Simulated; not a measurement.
NaF in the zincblende structure, relaxed with r2SCAN: the symmetry is F-43m (No. 216, cubic); conventional cell a = 5.063 Å, 16.22 Å³ an atom. Na has 4 F at 2.19 Å; F has 4 Na at 2.19 Å. The primitive cell holds 2 atoms in 32.44 Å³. Simulation only: spin-unpolarised, and no claim that this is the phase found in nature.

Computed values: HSE06 (6×6×6) gives a least gap of 7.66 eV, direct. r2SCAN's ε∞ is 1.66. On the PBEsol cell (Ω = 32.99 Å³ for two atoms) PBEsol gives ω_TO = 278.1 cm⁻¹, Z* = ±0.973 and ε∞ = 1.714.

What is the density?
The cell holds 1 Na, 1 F: M = 1×22.990 + 1×18.998 = 41.99 u in V = 32.44 Å³. ρ = 1.66054 × M/V = 1.66054 × 41.99/32.44 = 2.149 g/cm³, for the static r2SCAN lattice.

At what wavelength does absorption set in by HSE06, excitons left aside?
λ = 1239.84 eV nm/E: 162 nm for the least gap. That lies in the ultraviolet, so by this gap the crystal is transparent to visible light.

What refractive index and reflectivity at normal incidence follow, below the gap and above the phonons?
n = √1.66 = 1.288; R = ((n − 1)/(n + 1))² = (0.288/2.288)² = 1.6 % a face.

Work out the longitudinal frequency.
ω_LO² − ω_TO² = 4π Z*² e²/(ε∞ μ Ω), with μ = 22.99×19.00/41.99 = 10.403 u and e² = 14.400 eV Å; √(eV/(u Å²)) is 521.47 cm⁻¹. That gives 7.92e+04 cm⁻², so ω_LO = √(278.1² + 7.92e+04) = 395.6 cm⁻¹; the program prints 395.8.

What static dielectric constant follows from Lyddane-Sachs-Teller, and how strong is the polar coupling 1/ε∞ − 1/ε⁰?
ε⁰ = ε∞ (ω_LO/ω_TO)² = 1.714 × (395.6/278.1)² = 3.47 (the run: 3.47). 1/ε∞ − 1/ε⁰ = 0.5834 − 0.2883 = 0.2952, the factor that enters the Fröhlich constant.

The meshes of the hybrids are coarse, so their gaps aren't converged to the digits shown.

Time and hardware: 8 timed runs behind this needed 0.65 to 16 s of wall time each (median 5.4 s), on 2 threads (processor not recorded). Of these: PBE band structure (2 atoms), 0.95 s; PBEsol relaxation (2 atoms), 2.9 s; PBE relaxation (2 atoms), 5.2 s; r2SCAN relaxation (2 atoms), 5.5 s; PBEsol phonon run, 6.9 s; HSE06 single point (2 atoms), 16 s. Launch command: `dft run input.yaml --threads 2 --pin off --max-ram 2211MiB --backend cpu --events-out ev --progress --plain --runs-dir out`. This isn't a like-for-like benchmark. The program was a development build.
